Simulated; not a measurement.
Theory: DFT PBE, scalar-relativistic, plane waves, PAW. Settings: cutoff 420 eV, Γ-centred meshes spaced at most about 0.3 Å⁻¹, and about 0.25 Å⁻¹ or finer for metals (2π included), Gaussian smearing. No spin polarisation.

All energies are static (0 K, no zero-point motion).

Problem. Which of these relaxed structures of Tl₂SbBr₂Cl is the lowest in energy?
A.

Space group R-3m:H (No. 166). a = 4.104 Å, b = 4.104 Å, c = 43.113 Å, α = 90.00°, β = 90.00°, γ = 120.00°
```
atom  site  symmetry       x       y       z
  Tl    6c        3m  0.0000  0.0000  0.2838
  Sb    3b       -3m  0.3333  0.6667  0.1667
  Br    6c        3m  0.3333  0.6667  0.1020
  Cl    3a       -3m  0.0000  0.0000  0.0000
```

B.

Space group P4/mmm (No. 123). a = 4.763 Å, b = 4.763 Å, c = 10.342 Å, α = 90.00°, β = 90.00°, γ = 90.00°
```
atom  site  symmetry       x       y       z
  Tl    2h       4mm  0.5000  0.5000  0.2828
  Sb    1a     4/mmm  0.0000  0.0000  0.0000
  Br    2g       4mm  0.0000  0.0000  0.7197
  Cl    1c     4/mmm  0.5000  0.5000  0.0000
```

C.

Space group Amm2 (No. 38). a = 8.291 Å, b = 6.379 Å, c = 11.539 Å, α = 90.00°, β = 90.00°, γ = 90.00°
```csv
atom,site,symmetry,x,y,z
Tl,4c,.m.,0.7223,0.5000,0.2971
Sb,2b,mm2,0.5000,0.0000,0.3465
Br,4c,.m.,0.2670,0.0000,0.1955
Cl,2a,mm2,0.0000,0.5000,0.4393
```

Solution. A. The next of these, C, lies 70 meV/atom higher. Counting Br or Cl atoms around Sb and Tl (for each partner element, those within 1.25 times its shortest distance or 1.15 times the sum of covalent radii, where it is the nearest in units of that sum or under 1.3; the shortest distance is added where it is long for a bond): A has Tl 6 from 3.2 Å, Sb 2; C has Tl 3, Sb 2; B has Tl 5 from 2.9 Å, Sb 2. All come from invented guesses.

No dispersion correction is applied, so the spacing and binding between layers, chains or molecules are poorly described (Amm2, P4/mmm), and this can change margins and order among such cells. These runs have no spin–orbit coupling, which can matter for Sb and Tl. Cells relaxed within their symmetry can be saddle points. Some candidate types were left out of the draw beforehand, so a known form may be missing.
